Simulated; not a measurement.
input.yaml

```yaml
crystal:
  lattice:
    - [-4.4517785279, 4.8012734544, 1.2501107514]
    - [4.8012734544, -4.4517785279, 1.2501107514]
    - [2.1736859078, 2.1736859078, -0.6100101534]
  atoms:
    - { symbol: P, position: [0.9305374152, 0.0694625848, 1.0] }
    - { symbol: P, position: [0.8194625848, 0.1805374152, 0.5] }
hamiltonian:
  xc: revpbe
  pseudopotentials:
    kind: paw
    paw:
      P: "pseudopotentials/P.paw"
basis:
  ecutwfc: 420
  fft_grid_basis: typed
kpoints:
  mp_grid: { grid: [14, 14, 11], shift: [0, 0, 0] }
magnetization:
  spin_polarized: false
scf:
  occupations: { method: fermi_dirac, width: 0.1 }
  lower_state_search: "off"
output:
  stress: true
```

Terminal output

```
Engine: dft, aarch64-unknown-linux-gnu
Pseudopotentials: kind: paw
Pseudopotential: P, paw, valence charge 5, recommended cutoff 420 eV (normal) 
Functional definition: revPBE
  parameter kappa = 1.245
  parameter beta = 0.06672455060314922
  exchange = pbe_x(kappa = kappa, mu = beta*pi^2/3)
  correlation = pbe_c(beta = beta)
Crystal: 2 atoms, lattice volume = 52.260 Å³
Basis set: ecut = 420 eV, 1035 PW (Γ)
Bands: 9, of which v1, the nominal top of the filled ones, is band 5 counted from 1 (4 counted from 0)
Symmetry: 4 space group operations
Space group: C2/c (ITA 15), of the structure as read, at distance tolerance 3.7e-5 Å
k-points: 582 of 2156
Non-local potential: P, projectors of the file, l = 0: 2, l = 1: 2, l = 2: 2
PAW form: soft (Blöchl's): semilocal exchange-correlation on the pseudo side does not see the compensation charge
PAW frozen core: P, regenerated for the run's functional, and the local potential with it (the file was generated under x = pbe(κ = 0.804, μ = 0.2195149727645171), c = pbe(β = 0.06672455060314922))
PAW one-centre angular grid: P, 110 points (default); XC on 64 Gauss nodes
Initial density: superposition of atomic densities (neutral atoms: chi_scale 0, normalization atom), corrected by the library's trained network
Initial wavefunctions: pseudopotential atomic-orbital guess
Functional: x = revpbe(κ = 1.245, μ = 0.2195149727645171), c = pbe(β = 0.06672455060314922)
SCF iter   1: F=—  HF=-1515.565751 eV  |F-HF|=—  |Δ(HF+E_count)|=         —  Δρ=3.08e-3  dr2=1.03e-2  ethr=1.77e-3  ⟨swp⟩=7.2  Hψ=49460  notcnv=0
SCF iter   2: F=—  HF=-1515.564408 eV  |F-HF|=—  |Δ(HF+E_count)|=   1.34e-3  Δρ=2.20e-3  dr2=5.33e-3  ethr=1.03e-4  ⟨swp⟩=2.6  Hψ=14312  notcnv=0
SCF iter   3: F=—  HF=-1515.563077 eV  |F-HF|=—  |Δ(HF+E_count)|=   1.33e-3  Δρ=4.43e-4  dr2=3.70e-4  ethr=5.33e-5  ⟨swp⟩=2.0  Hψ=8565  notcnv=0
SCF iter   4: F=—  HF=-1515.563015 eV  |F-HF|=—  |Δ(HF+E_count)|=   6.17e-5  Δρ=5.66e-5  dr2=2.67e-6  ethr=3.70e-6  ⟨swp⟩=2.3  Hψ=7659  notcnv=0
SCF iter   5: F=—  HF=-1515.563017 eV  |F-HF|=—  |Δ(HF+E_count)|=   2.20e-6  Δρ=8.78e-6  dr2=7.13e-8  ethr=2.67e-8  ⟨swp⟩=2.2  Hψ=8431  notcnv=0
SCF iter   6: F=-1515.563018 eV  HF=-1515.563018 eV  |F-HF|=7.91e-11  |Δ(HF+E_count)|=   7.93e-8  Δρ=1.08e-6  dr2=1.33e-9  ethr=7.13e-10  ⟨swp⟩=3.5  Hψ=22077  notcnv=0
SCF 1 converged in 6 iterations: F = -1515.563018 eV  dr2 = 1.33e-9
SCF converged after 6 iterations
Free energy (F): -1515.563018 eV
Harris-Foulkes:  -1515.563018 eV  (|F-HF|=7.91e-11)
Internal energy: -1515.547556 eV  (E = F + TS)
E sigma→0 (E₀):  -1515.555287 eV
Entropy (-TS):   -0.015462 eV (-7.731 meV/atom)
Fermi energy:    4.094902 eV
--- Per-component energies (eV) ---
  E_band       = -23.788859
  E_kinetic    = 142.840540
  E_local      = -405.102715  (includes V_loc(G=0)·N_el)
  E_nonlocal   = 67.522375
  E_hartree    = 153.818409
  E_xc         = -123.649331
  E_vxc        = -122.116084  (∫ρ·V_xc dr)
  E_paw        = -1143.240907  (= ΣΔE_a)
  E_vpaw       = -14.569068  (= ΣTr[D̂ρ^β])
  E_aug_tail   = 0.000007  (compensation charges beyond the density's cutoff)
  E_ewald      = -207.689072
  E_core_change = -0.046862  (= ΣΔE_core)
  E_smearing   = -0.015462  (= −TS)
  E_closure    = 0.000000  (closes the sum)
  Σ components = -1515.563018   (vs F -1515.563018, Δ=0.00e0)
--- Stress (GPa, compression-positive) ---
        8.830724       1.399198      -0.514332
        1.399198       8.830724      -0.514332
       -0.514333      -0.514333       6.646479
  P = ⅓ Tr σ = 8.1026 GPa (81.026 kbar)
```

Timing: the revPBE equation of state behind this (2 atoms in its input) needed 9.4 s of wall time on 2 threads of Arm Neoverse V1. The host was shared, so the time is rough. The program was a development build.
